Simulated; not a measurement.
# Ge2TeSe: the cost of one run

Program: an electronic-structure code. Level of theory: reference: DFT, PBE, plane waves, PAW. These are calculated values, not measurements.

2 further runs of the same task are left out: 1 for a known fault of the program, 1 that didn't finish.

## 1. The system as given

Symmetry: R-3m, No. 166, trigonal system. Conventional cell: a = 4.109 Å, b = 4.109 Å, c = 20.035 Å, α = 90.00°, β = 90.00°, γ = 120.00°. Se (site symmetry -3m) has 6 Ge at 2.84 Å as nearest neighbours. Te (site symmetry -3m) has 6 Ge at 2.96 Å as nearest neighbours. Ge (site symmetry 3m) is surrounded by 3 Se at 2.84 Å and 3 Te at 2.96 Å.

As a file:

```cif
data_structure
_symmetry_space_group_name_H-M 'P 1'
_symmetry_Int_Tables_number 1
_cell_length_a 7.0870
_cell_length_b 7.0870
_cell_length_c 7.0870
_cell_angle_alpha 33.701
_cell_angle_beta 33.701
_cell_angle_gamma 33.701
_cell_volume 97.63
loop_
_atom_site_label
_atom_site_type_symbol
_atom_site_fract_x
_atom_site_fract_y
_atom_site_fract_z
_atom_site_occupancy
Se1 Se 0.00000 0.00000 0.00000 1
Te1 Te 0.50000 0.50000 0.50000 1
Ge1 Ge 0.25521 0.25521 0.25521 1
Ge2 Ge 0.74479 0.74479 0.74479 1
```

## 2. Baseline

Contents of input.yaml:

```yaml
crystal:
  lattice:
    - [2.0543391937, 1.1860732865, 6.6782109362]
    - [-2.0543391937, 1.1860732865, 6.6782109362]
    - [0.0, -2.372146573, 6.6782109362]
  atoms:
    - { symbol: Se, position: [1.0, 0.0, 0.0] }
    - { symbol: Te, position: [0.5, 0.5, 0.5] }
    - { symbol: Ge, position: [0.2552059458, 0.2552059458, 0.2552059458] }
    - { symbol: Ge, position: [0.7447940542, 0.7447940542, 0.7447940542] }
kpoints:
  mp_grid: { grid: [6, 6, 6] }
hamiltonian:
  xc: pbe
scf:
  occupations: { method: fixed }
  n_extra_bands: 5
output:
  forces: true
  stress: true
  eigenvalues: true
```

On the command line:

```bash
$ dft run input.yaml --threads 4 --pin off --max-ram 3686MiB --backend cpu --events-out ev --progress --plain --runs-dir out
```

What time and memory should one allow on 4 threads of an x86-64 CPU, shared host?

About 5 s, with a peak of 0.5 GiB.
